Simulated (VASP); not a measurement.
Write the native input for VASP 6.6.1 that does the following.

| Quantity | Value |
| --- | --- |
| Task | electric field gradients |
| Functional | PBE |
| Potentials or basis | VASP PAW PBE potentials, release 64 (Pd) |
| Cutoff | 520 eV |
| k mesh | 13 × 13 × 13 |
| Occupations | fermi-dirac, width 0.03 eV |
| Spin | no spin polarisation |
| Dipole correction | no |
| Further INCAR settings | ALGO = Fast; EDIFF = 1e-08; NBANDS = 11 |

The structure of Pd lies in POSCAR:

```
Pd
1.0
    2.6260844960      0.0000000000      0.0000000000
    0.0000000000      2.6260844960      0.0000000000
    0.0000000000      0.0000000000      2.5867918714
Pd
1
Direct
    0.0000000000      0.0000000000      0.0000000000
```

This isn't the form of Pd at room conditions, which is fcc.

The cell isn't the ideal one: z stretched by -1 % at fixed volume, PAW files.

One way to write it, as run:

INCAR

```
  ALGO = Fast
  EDIFF = 1E-8
  ENCUT = 520
  GGA = PE
  ISIF = 2
  ISMEAR = -1
  LASPH = True
  LCHARG = False
  LEFG = True
  LREAL = False
  LWAVE = False
  NBANDS = 11
  NELM = 100
  PREC = Accurate
  SIGMA = 0.03
```

KPOINTS

```
k-points
0
Gamma
  13 13 13
```

Potentials or basis: VASP PAW PBE potentials, release 64 (Pd).

The run is started by

```sh
$ cat potpaw_PBE.64/Pd/POTCAR > POTCAR
$ mpirun -np 1 vasp_std > vasp.out
```

It gave:

```yaml
Pressure: -0.3 GPa
Band_gap_on_the_k_mesh: none (metal or under the smearing width)
```

It took 19 s on 1 thread of Intel(R) Xeon(R) Platinum 8559C (Emerald Rapids), with other jobs on the host, peak memory 0.15 GiB.
